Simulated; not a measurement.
All numbers below come from an electronic-structure code, DFT PBE, scalar-relativistic, plane waves, PAW. All cells share a 420 eV cutoff and Γ-centred k meshes spaced about 0.3 Å⁻¹ or finer (0.25 for metals, 2π included). No spin polarisation.

Temperature and zero-point effects are left out.

Two forms of SrAlO were relaxed alike.

A.

```cif
data_structure
_symmetry_space_group_name_H-M 'P4_2/mmc'
_symmetry_Int_Tables_number 131
_cell_length_a 3.8786
_cell_length_b 3.8786
_cell_length_c 7.5658
_cell_angle_alpha 90.000
_cell_angle_beta 90.000
_cell_angle_gamma 90.000
_cell_volume 113.82
loop_
_atom_site_label
_atom_site_type_symbol
_atom_site_symmetry_multiplicity
_atom_site_Wyckoff_symbol
_atom_site_fract_x
_atom_site_fract_y
_atom_site_fract_z
_atom_site_occupancy
Sr1 Sr 2 e 0.00000 0.00000 0.75000 1
Al1 Al 2 b 0.50000 0.50000 0.50000 1
O1 O 2 c 0.50000 0.00000 0.50000 1
```

B.

```cif
data_structure
_symmetry_space_group_name_H-M 'Pnma'
_symmetry_Int_Tables_number 62
_cell_length_a 9.1329
_cell_length_b 4.4284
_cell_length_c 7.0299
_cell_angle_alpha 90.000
_cell_angle_beta 90.000
_cell_angle_gamma 90.000
_cell_volume 284.31
loop_
_atom_site_label
_atom_site_type_symbol
_atom_site_symmetry_multiplicity
_atom_site_Wyckoff_symbol
_atom_site_fract_x
_atom_site_fract_y
_atom_site_fract_z
_atom_site_occupancy
Sr1 Sr 4 c 0.36087 0.75000 0.61305 1
Al1 Al 4 c 0.46990 0.75000 0.09195 1
O1 O 4 c 0.51869 0.75000 0.33727 1
```

Question: Which form is favoured at zero pressure, and by what margin per atom?

Answer: B is lower, by 190 meV/atom. A has space group P4_2/mmc (No. 131), 19.0 Å³/atom and no gap on its mesh; B has space group Pnma (No. 62), 23.7 Å³/atom and no gap. Counting O atoms around Al and Sr (those within 1.25 times the shortest such distance or 1.15 times the sum of covalent radii, 1.27 where that leaves under three), A has Sr 4, Al 2 and B has Sr 3, Al 1. The lower one is the more open, so pressure narrows the difference. In A, Sr has 4 O at 2.71 Å, 8 Al at 3.33 Å and 6 Sr at 3.78–3.88 Å; Al has 2 O at 1.94 Å, 8 Sr at 3.33 Å and 6 Al at 3.78–3.88 Å; O has 2 Al at 1.94 Å and 4 Sr at 2.71 Å. In B, Sr has 3 O at 2.42–2.50 Å, 3 Al at 3.40–3.51 Å, 2 Sr at 3.73 Å and 4 Al at 3.75–3.85 Å; around Al lie 1 O at 1.78 Å, 2 Al at 2.62 Å and 3 Sr at 3.40–3.51 Å; around O lie 1 Al at 1.78 Å and 3 Sr at 2.42–2.50 Å. Both come from trial cells of a structure search.

Trial moments fell under 0.15 μB along the way in P4_2/mmc and Pnma; another start might hold them. With atoms moved at random, B came back. A had no clear such test and can be a saddle point.

Wall-clock times, where recorded: PBE single point (4 runs, 6 to 12 atoms), 6.1 to 34 s each on one thread; PBE cell relaxation (2 runs, 6 to 12 atoms), 34 s to 5.5 min each on one thread; PBE phonon run, 7.1 min on 3 threads. They ran on Intel Xeon 6975P-C (Granite Rapids). Launch command of the longest: `dft run input.yaml --threads 3 --pin off --max-ram 7680MiB --backend cpu --events-out ev --progress --plain --runs-dir out`. The times give a sense of scale, and aren't a controlled comparison. The hosts were shared, so the times are rough. The program was a development build.
